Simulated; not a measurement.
The calculation used DFT PBE, scalar-relativistic, plane waves, PAW. Settings: cutoff 420 eV, Γ-centred meshes spaced at most about 0.3 Å⁻¹, and about 0.25 Å⁻¹ or finer for metals (2π included), Gaussian smearing. No spin polarisation in the final relaxations.

All energies are static (0 K, no zero-point motion). All come from trial cells, and lower structures may exist.

Question: Which of these relaxed structures of Ga2GeO is the lowest in energy?
A.

```xyz
8
Lattice="4.2865 0.0000 0.0000 -2.1432 3.7122 0.0000 0.0000 0.0000 9.0984" Properties=species:S:1:pos:R:3 pbc="T T T"
Ga    0.0000    2.4748    4.2738
Ga    2.1432    1.2374    8.8230
Ga    2.1432    1.2374    4.8245
Ga    0.0000    2.4748    0.2754
Ge    0.0000    0.0000    6.8238
Ge    0.0000    0.0000    2.2746
O     2.1432    1.2374    6.8238
O     0.0000    2.4748    2.2746
```

B.

```xyz
4
Lattice="2.8018 0.0000 0.0000 0.0000 2.8018 0.0000 0.0000 0.0000 8.0376" Properties=species:S:1:pos:R:3 pbc="T T T"
Ga    1.4009    1.4009    1.4368
Ga    1.4009    1.4009    6.6008
Ge    0.0000    0.0000    4.0188
O     0.0000    0.0000    0.0000
```

C.

```xyz
4
Lattice="3.5741 0.0000 0.0000 0.0000 3.5741 0.0000 0.0000 0.0000 4.9225" Properties=species:S:1:pos:R:3 pbc="T T T"
Ga    0.0000    0.0000    2.4613
Ga    1.7871    1.7871    0.0000
Ge    0.0000    0.0000    0.0000
O     1.7871    1.7871    2.4613
```

D.

```xyz
4
Lattice="2.9952 0.0000 0.0000 -1.4976 2.5939 0.0000 0.0000 0.0000 7.9928" Properties=species:S:1:pos:R:3 pbc="T T T"
Ga    0.0000    0.0000    6.5138
Ga    0.0000    0.0000    1.4790
Ge    1.4976    0.8646    3.9964
O     0.0000    1.7293    0.0000
```

Answer: D. It has space group P-6m2 (No. 187); the next, C, with space group P4/mmm (No. 123), lies 124 meV/atom higher. Counting Ga or Ge atoms around O (for each partner element, those within 1.25 times its shortest distance or 1.15 times the sum of covalent radii, where it is the nearest in units of that sum or under 1.3; the shortest distance is added where it is long for a bond), the lowest has O 6 from 2.3 Å and the next has O 6 from 2.5 Å.

Weakly bound directions are ill-defined at this level, which has no dispersion term (P4/mmm at 15.8 Å³/atom), and this can change margins and order among such cells. Cells relaxed within their symmetry can be saddle points. Some types were kept out of the candidates beforehand, so the set may lack a known form.

Timing: 4 of the runs behind this (PBE cell relaxation; inputs of 4 to 8 atoms) took 74 s to 8.9 min of wall time each, on one thread of Arm Neoverse V1. Launch command: `dft run input.yaml --threads 1 --pin off --max-ram 2560MiB --backend cpu --events-out ev --progress --plain --runs-dir out`. The hosts were shared, and the program was a development build.
